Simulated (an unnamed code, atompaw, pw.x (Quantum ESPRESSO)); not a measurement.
**From atom to crystal: PAW (atompaw) potential for carbon (C)**

| Quantity | Value |
| --- | --- |
| Element | carbon |
| Generator | atompaw 4.2.0.5 |
| Type | PAW |
| Functional | PBE |
| Relativity | scalar-relativistic |
| Frozen core | [He] |
| Valence charge | 4 |
| Reference configuration | 2s1 2p3 |
| Partial waves | 2s (bound): rc 2.40 bohr; 2s channel at -0.3 Ry: rc 1.20 bohr; 2p (bound): rc 2.40 bohr; 2p channel at 0.2 Ry: rc 2.40 bohr; 3d channel at 0.35 Ry: rc 2.30 bohr; 3d channel at 1.25 Ry: rc 2.40 bohr |
| Local potential | bessel scheme, radius 2.25 bohr |
| Core correction | smooth core density matched at 1.60 bohr |
| Augmentation charge | besselshape compensation charge, radius 2.30 bohr; PAW radius 2.40 bohr; waves and projectors: custom rrkj vanderbiltortho |

Atomic tests: cutoffs needed: 12 Ry and 15 Ry (the cutoffs (Ry, on a coarse ladder) from which the occupation-weighted sum of valence levels, in a spherical-Bessel basis at the reference potential, stays within 10 and 1 mRy of its value at 400 Ry); ghost test: no extra level below or beside the all-electron valence levels (s, p, d, f tested) (spherical-Bessel basis up to 400 Ry, 20 bohr box); lowest eigenvalue of the overlap operator: 0.41 (s channel).

Crystal test: fcc C in pw.x 7.5, no spin, 18³ k-points, Fermi–Dirac smearing 0.01 Ry, cutoffs 40/400 Ry. The reference is all-electron LAPW (unnamed code) with the same functional, mesh and smearing; V0 and B0 come from Birch–Murnaghan fits to the pressures at five volumes. Errors are pseudo minus all-electron; Δ is the rms difference of the E(V) curves that follow from these fits, minima aligned, over ±6 % about the mean V0. Mesh and smearing are coarse, so the numbers serve the comparison and aren't converged zero-temperature values; the lattice is a test structure that the element need not adopt.

All-electron: a0 = 3.083 Å (V0 = 7.33 Å³/atom), B0 = 151.8 GPa.

Q: How far does the potential miss the all-electron equation of state?

A: mean pressure error (GPa): +4.05; a0 (Å): 3.110; a0 error (%): +0.88; B0 error (%): +2.0; Δ (meV/atom): 6.6. The largest radius (2.40 bohr) exceeds half the bond length (2.07 bohr), so the spheres overlap, which is one possible source of error among others. This is a poor potential for the solid.

```json
{"V (Å³/atom)": "7.083", "P all-electron (GPa)": "5.44", "P pseudo (GPa)": "10.48"}
{"V (Å³/atom)": "7.270", "P all-electron (GPa)": "1.19", "P pseudo (GPa)": "5.65"}
{"V (Å³/atom)": "7.456", "P all-electron (GPa)": "-2.58", "P pseudo (GPa)": "1.39"}
{"V (Å³/atom)": "7.642", "P all-electron (GPa)": "-5.94", "P pseudo (GPa)": "-2.38"}
{"V (Å³/atom)": "7.829", "P all-electron (GPa)": "-8.92", "P pseudo (GPa)": "-5.72"}
```

Q: At the middle volume, how do free energy and pressure move when the wave cutoff is lowered (ecutrho held at 400 Ry)?

A:

| cutoff (Ry) | shift of F (meV/atom) | shift of P (GPa) |
| --- | --- | --- |
| 18 | +31.8 | -0.94 |
| 24 | +5.8 | -0.22 |
| 32 | +1.0 | -0.02 |

The run at the middle volume (195 k-points, 9 iterations) took about 9.4 s on one core of a shared host (Intel(R) Xeon(R) Platinum 8488C, 192 threads, 744 GiB, load 80).
